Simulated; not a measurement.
# ZrGeSe: the cost of one run

Method: DFT, PBE, no spin polarisation, plane waves, PAW.

## Step 1: Geometry

It takes space group P4/nmm (No. 129, tetragonal). Conventional cell: a = 3.585 Å, b = 3.585 Å, c = 8.254 Å, α = 90.00°, β = 90.00°, γ = 90.00°. Ge (site symmetry -4m2) is surrounded by 4 Ge at 2.54 Å and 4 Zr at 2.58 Å. Around Se (site symmetry 4mm) lie 4 Zr at 2.78 Å. Zr (site symmetry 4mm) has 4 Ge at 2.58 Å and 4 Se at 2.78 Å as nearest neighbours.

As a file:

```cif
data_structure
_symmetry_space_group_name_H-M 'P 1'
_symmetry_Int_Tables_number 1
_cell_length_a 3.5855
_cell_length_b 3.5855
_cell_length_c 8.2537
_cell_angle_alpha 90.000
_cell_angle_beta 90.000
_cell_angle_gamma 90.000
_cell_volume 106.11
loop_
_atom_site_label
_atom_site_type_symbol
_atom_site_fract_x
_atom_site_fract_y
_atom_site_fract_z
_atom_site_occupancy
Ge1 Ge 0.00000 0.00000 0.00000 1
Ge2 Ge 0.50000 0.50000 0.00000 1
Se1 Se 0.00000 0.50000 0.63600 1
Se2 Se 0.50000 0.00000 0.36400 1
Zr1 Zr 0.00000 0.50000 0.22500 1
Zr2 Zr 0.50000 0.00000 0.77500 1
```

The first density is read from a saved solution for the starting cell.

## Step 2: Relaxing

The input, input.yaml:

```yaml
crystal:
  lattice:
    - [3.585459, 0.0, 0.0]
    - [0.0, 3.585459, 0.0]
    - [0.0, 0.0, 8.253743]
  atoms:
    - { symbol: Ge, position: [0.0, 0.0, 0.0] }
    - { symbol: Ge, position: [0.5, 0.5, 0.0] }
    - { symbol: Se, position: [0.0, 0.5, 0.636] }
    - { symbol: Se, position: [0.5, 0.0, 0.364] }
    - { symbol: Zr, position: [0.0, 0.5, 0.225] }
    - { symbol: Zr, position: [0.5, 0.0, 0.775] }
  symmetry: { tolerance: 0.0003 }
kpoints:
  mp_grid: { grid: [9, 9, 4], shift: [0, 0, 0] }
magnetization:
  spin_polarized: false
scf:
  occupations: { method: gaussian, width: 0.2122 }
  lower_state_search: "off"
hamiltonian:
  pseudopotentials: { kind: paw }
  xc: pbe
basis:
  ecutwfc: 420
  fft_grid_basis: typed
relax:
  max_steps: 40
  f_tol: 0.03
output:
  forces: true
  stress: true
  eigenvalues: true
  bader: true
  populations: true
  elf: true
  write_potential: true
  volumetric_format: npy
  dos:
    e_range: [-12, 8]
    de: 0.05
    projected: { site_lists: { Ge: [Ge], Se: [Se], Zr: [Zr] } }
checkpoint:
  read: saved_state
```

Run with:

```console
> dft run input.yaml --threads 2 --pin off --max-ram 3584MiB --backend cpu --events-out ev --progress --plain --runs-dir out
```

Q: Estimate wall time and peak memory on 2 threads of an Arm CPU, shared host.

About 76 s, with a peak of 0.55 GiB.
